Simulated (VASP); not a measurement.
# CaF2 (Fm-3m) in VASP: a series of runs, part 2 of 2

VASP 6.6.1. The steps go on from the part before.

## Step 3: Relaxation of cell and atoms, PBEsol, target pressure 20 GPa, at which the enthalpy is minimised

File INCAR:

```
SYSTEM = CaF2
ALGO     = Normal         ! electronic algorithm
EDIFF    = 1E-7           ! SCF threshold, eV
EDIFFG   = -0.005         ! ionic threshold
ENCUT    = 600            ! plane-wave cutoff, eV
GGA      = PS             ! functional
IBRION   = 2              ! ionic algorithm
ISIF     = 3              ! what is computed and relaxed
ISMEAR   = -1             ! smearing method
LASPH    = .True.         ! aspherical terms in the spheres
LCHARG   = .False.        ! write CHGCAR
LREAL    = .False.        ! projectors in reciprocal space
LWAVE    = .False.        ! write WAVECAR
NELM     = 60             ! most SCF steps
NSW      = 90             ! ionic steps
PREC     = Accurate       ! precision mode
PSTRESS  = 200.0        
SIGMA    = 0.02           ! smearing width, eV
```

File KPOINTS:

```
k-points
0
Gamma
  9 9 9
  0 0 0
```

File POSCAR:

```
CaF2
1.0
    0.0000000000      2.7099515120      2.7099515120
    2.7099515120      0.0000000000      2.7099515120
    2.7099515120      2.7099515120      0.0000000000
Ca F
1 2
Direct
    0.0000000000      0.0000000000      0.0000000000
    0.2500000000      0.2500000000      0.2500000000
    0.7500000000      0.7500000000      0.7500000000
```

Potentials or basis: VASP PAW PBE potentials, release 64 (Ca_sv, F).

Started as:

```console
cat potpaw_PBE.64/Ca_sv/POTCAR potpaw_PBE.64/F/POTCAR > POTCAR
mpirun -np 1 vasp_std > vasp.out
```

OUTCAR:

```text
SYSTEM = CaF2
   EDIFF = 1E-7
   EDIFFG = -0.005
   ENCUT = 600
   GGA = PS
   IBRION = 2
   ISIF = 3
   ISMEAR = -1
   LASPH = .True.
   LREAL = .False.
   NELM = 60
   NSW = 90
   PREC = Accurate
   PSTRESS = 200.0

 ion  position               nearest neighbor table
   1  0.000  0.000  0.000-   3 2.35   3 2.35   3 2.35   2 2.35   3 2.35   2 2.35   2 2.35   2 2.35

   2  0.250  0.250  0.250-   1 2.35   1 2.35   1 2.35   1 2.35
   3  0.750  0.750  0.750-   1 2.35   1 2.35   1 2.35   1 2.35

  LATTYP: Found a face centered cubic cell.
 ALAT       =     5.4199030240

  Lattice vectors:

 A1 = (   0.0000000000,   2.7099515120,   2.7099515120)
 A2 = (   2.7099515120,   0.0000000000,   2.7099515120)
 A3 = (   2.7099515120,   2.7099515120,   0.0000000000)

Analysis of symmetry for initial positions (statically):
=====================================================================
 Subroutine PRICEL returns:
[... 175 lines left out ...]
 E-fermi :  -0.4862     XC(G=0): -10.0178

 val. band max:       -0.9793059019   @ k =  -0.4444   0.4444   0.0000
 cond. band min:       6.2671336596   @ k =   0.0000   0.0000   0.0000
 fundamental gap:      7.2464395615
 Fermi energy:        -0.4862310451

 k-point     1 :       0.0000    0.0000    0.0000
  band No.  band energies     occupation
      1     -36.6610      2.00000
      2     -20.8411      2.00000
      3     -20.0147      2.00000
      4     -17.6855      2.00000
      5     -17.6855      2.00000
      6     -17.6855      2.00000
[... 641 lines left out ...]
--------------------------------------- Ionic step        6  -------------------------------------------

 number of electron      24.0000000 magnetization

 Free energy of the ion-electron system (eV)
  ---------------------------------------------------
  ext. energy  EPLUGINS =         0.00000000
  ---------------------------------------------------
  free energy    TOTEN  =       -17.58928102 eV

  energy without entropy =      -17.58928102  energy(sigma->0) =      -17.58928102

 E-fermi :   0.3849     XC(G=0): -10.8567

 val. band max:       -0.0437566689   @ k =  -0.4444   0.4444   0.0000
 cond. band min:       8.1724809608   @ k =   0.0000   0.0000   0.0000
 fundamental gap:      8.2162376297
 Fermi energy:         0.3849028162

 k-point     1 :       0.0000    0.0000    0.0000
  band No.  band energies     occupation
      1     -35.0419      2.00000
      2     -20.3095      2.00000
      3     -19.2251      2.00000
      4     -16.0437      2.00000
      5     -16.0437      2.00000
      6     -16.0437      2.00000
[... 481 lines left out ...]
  energy  without entropy=      -17.5892810157  energy(sigma->0) =      -17.58928102

  enthalpy is  TOTEN    =       -13.3393427304 eV   P V=        4.2499382853

 reached required accuracy - stopping structural energy minimisation
```

CONTCAR:

```text
CaF2
   1.00000000000000
    -0.0000000000000000    2.5724349704423801    2.5724349704423801
     2.5724349704423801    0.0000000000000000    2.5724349704423801
     2.5724349704423801    2.5724349704423801    0.0000000000000000
  Ca              F
     1     2
Direct
     0.0000000000000000    0.0000000000000000    0.0000000000000000
     0.2500000000000000    0.2500000000000000    0.2500000000000000
     0.7500000000000000    0.7500000000000000    0.7500000000000000

  0.00000000E+00  0.00000000E+00  0.00000000E+00
  0.00000000E+00  0.00000000E+00  0.00000000E+00
  0.00000000E+00  0.00000000E+00  0.00000000E+00
```

Run time: 4.9 min. Hardware: 1 thread of AMD EPYC 7R13, shared host; peak memory 0.17 GiB.

Results:

```
Free energy                                            : -17.5893 eV
Relaxed volume                                         : 11.35 Å³/atom
Relaxed cell                                           : a = 3.638 Å, b = 3.638 Å, c = 3.638 Å, α = 60.00°, β = 60.00°, γ = 60.00°
Space group after relaxing (to 0.05 Å)                 : Fm-3m (No. 225)
Energy change on relaxing (the enthalpy is what falls) : +105.1 meV/atom
Ionic steps                                            : 6
Pressure after relaxing                                : 20.0 GPa
Band gap on the k mesh                                 : 8.22 eV, indirect (least direct gap 8.48 eV)
```

Step by step:
```
step  energy change (eV)  largest force (eV/Å)  pressure (GPa)  volume (Å³)
   1              0.0000                0.0000            0.26        39.80
   2              0.8404                0.0000           38.66        31.11
   3              0.3108                0.0000           19.82        34.08
   4              0.3244                0.0000           20.34        33.97
   5              0.3105                0.0000           19.81        34.08
   6              0.3152                0.0000           19.98        34.05
```

Final structure:
```yaml
crystal:
  lattice:
    - [0.00000, 2.57243, 2.57243]
    - [2.57243, 0.00000, 2.57243]
    - [2.57243, 2.57243, 0.00000]
  atoms:
    - { symbol: Ca, position: [0.00000, 0.00000, 0.00000] }
    - { symbol: F, position: [0.25000, 0.25000, 0.25000] }
    - { symbol: F, position: [0.75000, 0.75000, 0.75000] }
```

Levels at points of the mesh, in eV from the valence-band top:
| k point | band 8 | band 9 | band 10 | band 11 | band 12 | band 13 | band 14 | band 15 | band 16 |
| --- | --- | --- | --- | --- | --- | --- | --- | --- | --- |
| (0.00, 0.00, 0.00) | -2.77 | -2.77 | -0.26 | -0.26 | -0.26 | 8.22 | 9.78 | 9.78 | 12.73 |

Caveat: the cell is relaxed towards a set pressure, so the enthalpy falls and the energy may rise; the PAW data sets were made with another functional, which shifts forces and pressure a little. A k mesh can miss the band edges.
